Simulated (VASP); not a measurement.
**BeTe (distorted rocksalt): one PBE single-point calculation in two programs**

```yaml
crystal:
  lattice:
    - [-0.05110, 2.71330, 2.72740]
    - [2.70840, -0.07130, 2.74760]
    - [2.58130, 2.60630, 0.05580]
  atoms:
    - { symbol: Be, position: [0.99330, 0.02860, 0.94680] }
    - { symbol: Te, position: [0.53520, 0.53520, 0.44520] }
```

The two codes use different PAW datasets and cutoffs. VASP's cell holds 8 valence electrons and the unnamed code's 18. The unnamed code's stress includes a Pulay correction; VASP's doesn't.

Cutoffs: 520 eV in VASP, 420 eV in the unnamed code. k meshes: 6×6×8 and 6×6×8.

|  | VASP | unnamed code |
| --- | --- | --- |
| gap between bands v and c on the k mesh | -1.55 eV (bands overlap: a metal) | -1.54 eV (bands overlap: a metal) |
| least direct gap on the k mesh | 1.49 eV | 1.49 eV |
| pressure | -0.1 GPa | -0.2 GPa |
| largest force | 0.13 eV/Å | 0.14 eV/Å |

Forces (eV/Å), VASP:

```csv
atom,Fx,Fy,Fz
Be,-0.003,-0.062,-0.112
Te,0.003,0.062,0.112
```

unnamed code:

```
atom      Fx      Fy      Fz
  Be  -0.003  -0.067  -0.118
  Te   0.003   0.067   0.118
```
